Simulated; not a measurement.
Energy ranking of SrB structures

Level of theory: DFT PBE, scalar-relativistic, plane waves, PAW. Settings: cutoff 420 eV, Γ-centred meshes spaced at most about 0.3 Å⁻¹, and about 0.25 Å⁻¹ or finer for metals (2π included), Gaussian smearing. No spin polarisation.

Energies over the elements count from the elements' standard structures at the same level, with no fitted energy shifts.

All energies are static (0 K, no zero-point motion). Only the structures computed here compete, so a lower one can exist.

Invented guesses were relaxed alike, and ends that match in structure were merged. ΔE counts from the first row. Coordination counts B atoms around Sr (those within 1.25 times the shortest such distance or 1.15 times the sum of covalent radii; a plus sign parts nearer from farther groups). The ends were matched against large subsets of the Crystallography Open Database and the Materials Project, so a missing match doesn't prove that a structure is unreported.

```csv
#,reached from,type and space group,atoms,Å³/atom,coordination,ΔE (meV/atom),gap on mesh (eV),in databases
1,BaSi type (Cmcm),Cmcm (No. 63),4,23.9,Sr 2+4,0,0.00,no match
2,"a relaxed cell, shaken at random and relaxed again","caesium chloride, Pm-3m (No. 221)",2,21.5,Sr 8,951,0.00,no match
3,GeTe type (Fm-3m),"rock salt, Fm-3m (No. 225)",2,26.5,Sr 6,1217,0.00,no match
4,ordered superstructure of fcc,I4_1/amd (No. 141),4,21.5,Sr 8,1270,0.00,no match
```

The lowest: Space group Cmcm (No. 63), orthorhombic, a = 3.954 Å, b = 14.865 Å, c = 3.254 Å. Around Sr lie 2 B at 2.82 Å, 4 B at 3.07 Å and 2 Sr at 3.25 Å; B is surrounded by 2 B at 1.66 Å, 2 Sr at 2.82 Å and 4 Sr at 3.07 Å. Its energy over the elements is −0.02 eV/atom. The formation energy is too near zero to say whether this cell lies below the elements. An observed structure of this formula, if there is one, may be missing.

```yaml
crystal:
  lattice:
    - [1.97722, -7.43265, 0.00000]
    - [1.97722, 7.43265, 0.00000]
    - [0.00000, 0.00000, 3.25351]
  atoms:
    - { symbol: Sr, position: [0.12469, 0.87531, 0.25000] }
    - { symbol: Sr, position: [0.87531, 0.12469, 0.75000] }
    - { symbol: B, position: [0.48971, 0.51029, 0.25000] }
    - { symbol: B, position: [0.51029, 0.48971, 0.75000] }
```

The second: Space group Pm-3m (No. 221), cubic, a = 3.501 Å. Sr has 8 B at 3.03 Å and 6 Sr at 3.50 Å; B has 8 Sr at 3.03 Å and 6 B at 3.50 Å. Counting B atoms around Sr, the first has Sr 2+4 and the second has Sr 8. The first holds B–B chains (shortest 1.66 Å); in the second the shortest B–B distance is 3.50 Å. Shaken at random and relaxed again, row 3 falls into row 2, 265 meV/atom lower, so it is a saddle point or a shallow minimum. Cells without such a test can be saddle points. Some structure types and database cells were kept out of the candidates from the start, so a known form may be missing.
